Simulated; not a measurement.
The calculation used DFT PBE, scalar-relativistic, plane waves, PAW. Several structures of Ga₃W were relaxed, and the powder pattern of one of them was computed from 10° to 70° in 2θ (λ = 1.5406 Å; lines under 1 % are left out).

Cu Kα1 powder pattern (kinematic, no thermal factors).
```csv
2θ (°),relative intensity
18.66,10
26.23,25
32.62,10
37.03,32
37.85,23
41.78,3
42.33,100
50.17,6
50.81,1
53.99,16
54.45,8
58.22,2
60.42,3
64.52,1
68.35,16
```

Question: Which structure gives it?
A.

```
Ga W
1.0
     5.48536    0.00000    0.00000
    -2.74268    4.75046    0.00000
     0.00000    0.00000    4.85113
Ga W
6 2
Cartesian
  1.3856 0.8000 3.6383
  4.0997 0.8000 3.6383
  2.7427 3.1505 3.6383
  1.3571 3.9505 1.2128
  -1.3571 3.9505 1.2128
  0.0000 1.6000 1.2128
  2.7427 1.5835 1.2128
  0.0000 3.1670 3.6383
```

B.

```
Ga W
1.0
     2.65743    0.00000    0.00000
     0.00000    2.65743    0.00000
     0.00000    0.00000   10.76620
Ga W
3 1
Direct
  0.00000 0.00000 0.24669
  0.00000 0.00000 0.50000
  0.00000 0.00000 0.75331
  0.00000 0.00000 0.00000
```

C.

```
Ga W
1.0
     3.98236    0.00000    0.00000
     0.00000    3.98236    0.00000
     0.00000    0.00000    3.98236
Ga W
3 1
Direct
  0.00000 0.50000 0.50000
  0.50000 0.00000 0.50000
  0.50000 0.50000 0.00000
  0.00000 0.00000 0.00000
```

Answer: A. Its strongest line, at 2θ = 42.33°, has d = λ/(2 sin θ) = 2.133 Å and is the (2 0 1) reflection of the conventional P6_3/mmc cell with a = 5.485 Å, c = 4.851 Å. The others have their strongest lines at 33.7° (B); 39.1° (C).

The cells needn't be stable.
